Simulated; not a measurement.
## Li, A15: geometry optimisation

Level of theory: DFT, revPBE, plane waves (420 eV) with PAW, scalar-relativistic. The PAW files were generated under PBE, with cores re-solved for the functional.

k-point mesh 5×5×5, Fermi-Dirac smearing 0.1 eV, no spin polarisation. Cell and atoms relax.

Starting structure:

```yaml
crystal:
  lattice:
    - [5.5706665117, 0.0, 0.0]
    - [0.0, 5.5706665117, 0.0]
    - [0.0, 0.0, 5.5706665117]
  atoms:
    - { symbol: Li, position: [0.0, 0.0, 0.0] }
    - { symbol: Li, position: [0.5, 0.5, 0.5] }
    - { symbol: Li, position: [0.25, 0.0, 0.5] }
    - { symbol: Li, position: [0.75, 0.0, 0.5] }
    - { symbol: Li, position: [0.5, 0.25, 0.0] }
    - { symbol: Li, position: [0.5, 0.75, 0.0] }
    - { symbol: Li, position: [0.0, 0.5, 0.25] }
    - { symbol: Li, position: [0.0, 0.5, 0.75] }
hamiltonian:
  xc: revpbe
  pseudopotentials:
    kind: paw
    paw:
      Li: "pseudopotentials/Li.paw"
basis:
  ecutwfc: 420
  fft_grid_basis: typed
kpoints:
  mp_grid: { grid: [5, 5, 5], shift: [0, 0, 0] }
magnetization:
  spin_polarized: false
scf:
  occupations: { method: fermi_dirac, width: 0.1 }
relax:
  max_steps: 60
  f_tol: 0.01
  cell: {}
```

Problem. The pressure at the start is -0.2 GPa. By how much does the volume change?

Solution. From 21.61 to 21.19 Å³ per atom, -2.0 %. The final cell has a = 5.534 Å.

Problem. How much energy does the relaxation gain?

Solution. 0.3 meV per atom.

Path of the relaxation (the plane waves are chosen anew near the end, which can shift the energy a little):

```tsv
step	E − E(final) (meV/atom)	V (Å³/atom)	P (GPa)	max force (eV/Å)
0	0.32	21.609	-0.24	0.000
1	0.04	21.343	-0.09	0.000
2	0.00	21.187	0.00	0.000
3	0.00	21.187	0.00	0.000
```

The revPBE relaxation behind this (8 atoms in its input) took 2.1 s of wall time on 4 threads of Arm Neoverse V2, with a peak memory of 0.41 GiB. Command: `dft run input.yaml --threads 4 --pin off --max-ram 8192MiB --backend cpu --events-out ev --progress --plain --runs-dir out`. The host was shared, and the program was a development build.
